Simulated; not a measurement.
Input

```yaml
crystal:
  lattice:
    - [4.1251247645, 0.0, 0.0]
    - [-2.0625623822, 3.5724628399, 0.0]
    - [0.0, 0.0, 13.4738364193]
  atoms:
    - { symbol: Sr, position: [1.0, 1.0, 1.0] }
    - { symbol: Sr, position: [1.0, 0.0, 0.5] }
    - { symbol: Sr, position: [0.3333333333, 0.6666666667, 0.25] }
    - { symbol: Sr, position: [0.6666666667, 0.3333333333, 0.75] }
hamiltonian:
  xc: blyp
  pseudopotentials:
    kind: paw
    paw:
      Sr: "pseudopotentials/Sr.paw"
basis:
  ecutwfc: 420
  fft_grid_basis: typed
kpoints:
  mp_grid: { grid: [10, 10, 3], shift: [0, 0, 0] }
magnetization:
  spin_polarized: false
scf:
  occupations: { method: fermi_dirac, width: 0.1 }
  lower_state_search: "off"
output:
  stress: true
```

Terminal output

```
Engine: dft, x86_64-unknown-linux-gnu
Pseudopotentials: kind: paw
Pseudopotential: Sr, paw, valence charge 10, recommended cutoff 420 eV (normal) 
Functional definition: BLYP
  parameter beta = 0.0042
  parameter a = 0.04918
  parameter b = 0.132
  parameter c = 0.2533
  parameter d = 0.349
  exchange = b88_x(beta = beta)
  correlation = lyp_c(a = a, b = b, c = c, d = d)
Crystal: 4 atoms, lattice volume = 198.562 Å³
Basis set: ecut = 420 eV, 3861 PW (Γ), exchange–correlation on 60×60×192 points (8 copies of the dense FFT grid, shifted against one another)
Bands: 24, of which v1, the nominal top of the filled ones, is band 20 counted from 1 (19 counted from 0)
Symmetry: 24 space group operations
Space group: P63/mmc (ITA 194), of the structure as read, at distance tolerance 5.8e-5 Å
k-points: 28 of 300
Non-local potential: Sr, projectors of the file, l = 0: 3, l = 1: 2, l = 2: 2
PAW form: soft (Blöchl's): semilocal exchange-correlation on the pseudo side does not see the compensation charge
PAW frozen core: Sr, regenerated for the run's functional, and the local potential with it (the file was generated under x = pbe(κ = 0.804, μ = 0.2195149727645171), c = pbe(β = 0.06672455060314922))
PAW one-centre angular grid: Sr, 110 points (default); XC on 64 Gauss nodes
Initial density: superposition of atomic densities (neutral atoms: chi_scale 0, normalization atom), corrected by the library's trained network
Initial wavefunctions: pseudopotential atomic-orbital guess
Functional: x = b88, c = lyp
SCF iter   1: F=—  HF=-14226.356524 eV  |F-HF|=—  |Δ(HF+E_count)|=         —  Δρ=2.64e-3  dr2=7.53e-3  ethr=1.77e-3  ⟨swp⟩=9.8  Hψ=8130  notcnv=0
automatic band count: the SCF goes on with 28 bands, as 24 were too few: the levels above may hold too much charge
SCF iter   2: F=—  HF=-14226.359592 eV  |F-HF|=—  |Δ(HF+E_count)|=   3.07e-3  Δρ=1.41e-3  dr2=3.63e-3  ethr=1.88e-5  ⟨swp⟩=2.6  Hψ=1515  notcnv=0
SCF iter   3: F=—  HF=-14226.363232 eV  |F-HF|=—  |Δ(HF+E_count)|=   3.64e-3  Δρ=4.05e-4  dr2=4.52e-4  ethr=9.08e-6  ⟨swp⟩=2.7  Hψ=1570  notcnv=0
SCF iter   4: F=—  HF=-14226.363711 eV  |F-HF|=—  |Δ(HF+E_count)|=   4.79e-4  Δρ=1.24e-4  dr2=5.53e-5  ethr=1.13e-6  ⟨swp⟩=2.0  Hψ=972  notcnv=0
SCF iter   5: F=—  HF=-14226.363882 eV  |F-HF|=—  |Δ(HF+E_count)|=   1.70e-4  Δρ=5.88e-5  dr2=1.24e-5  ethr=1.38e-7  ⟨swp⟩=2.0  Hψ=924  notcnv=0
SCF iter   6: F=—  HF=-14226.363887 eV  |F-HF|=—  |Δ(HF+E_count)|=   5.28e-6  Δρ=1.81e-5  dr2=8.28e-7  ethr=3.11e-8  ⟨swp⟩=2.0  Hψ=936  notcnv=0
SCF iter   7: F=-14226.363887 eV  HF=-14226.363887 eV  |F-HF|=3.70e-8  |Δ(HF+E_count)|=   3.25e-7  Δρ=6.22e-6  dr2=6.14e-8  ethr=2.50e-10  ⟨swp⟩=3.8  Hψ=3640  notcnv=0
SCF 1 converged in 7 iterations: F = -14226.363887 eV  dr2 = 6.14e-8
SCF converged after 7 iterations
Free energy (F): -14226.363887 eV
Harris-Foulkes:  -14226.363887 eV  (|F-HF|=3.70e-8)
Internal energy: -14226.196164 eV  (E = F + TS)
E sigma→0 (E₀):  -14226.280025 eV
Entropy (-TS):   -0.167724 eV (-41.931 meV/atom)
Fermi energy:    6.271980 eV
--- Per-component energies (eV) ---
  E_band       = -495.909648
  E_kinetic    = 970.147624
  E_local      = -2977.347769  (includes V_loc(G=0)·N_el)
  E_nonlocal   = 816.672934
  E_hartree    = 743.183494
  E_xc         = -678.593099
  E_vxc        = -626.292016  (∫ρ·V_xc dr)
  E_paw        = -10837.300402  (= ΣΔE_a)
  E_vpaw       = -165.465642  (= ΣTr[D̂ρ^β])
  E_aug_tail   = -0.000006  (compensation charges beyond the density's cutoff)
  E_ewald      = -2263.258392
  E_core_change = 0.299451  (= ΣΔE_core)
  E_smearing   = -0.167724  (= −TS)
  E_closure    = 0.000000  (closes the sum)
  Σ components = -14226.363887   (vs F -14226.363887, Δ=0.00e0)
--- Stress (GPa, compression-positive) ---
        1.695687      -0.000000       0.000000
       -0.000000       1.695687       0.000000
        0.000000       0.000000       1.777989
  P = ⅓ Tr σ = 1.7231 GPa (17.231 kbar)
```

Command:

```sh
dft run input.yaml --threads 2 --pin off --max-ram 5120MiB --backend cpu --events-out ev --progress --plain --runs-dir out
```

On 2 threads of Intel(R) Xeon(R) 6975P-C (Granite Rapids) (shared host) this took about 2 s of wall time and 3.8 s of CPU time.
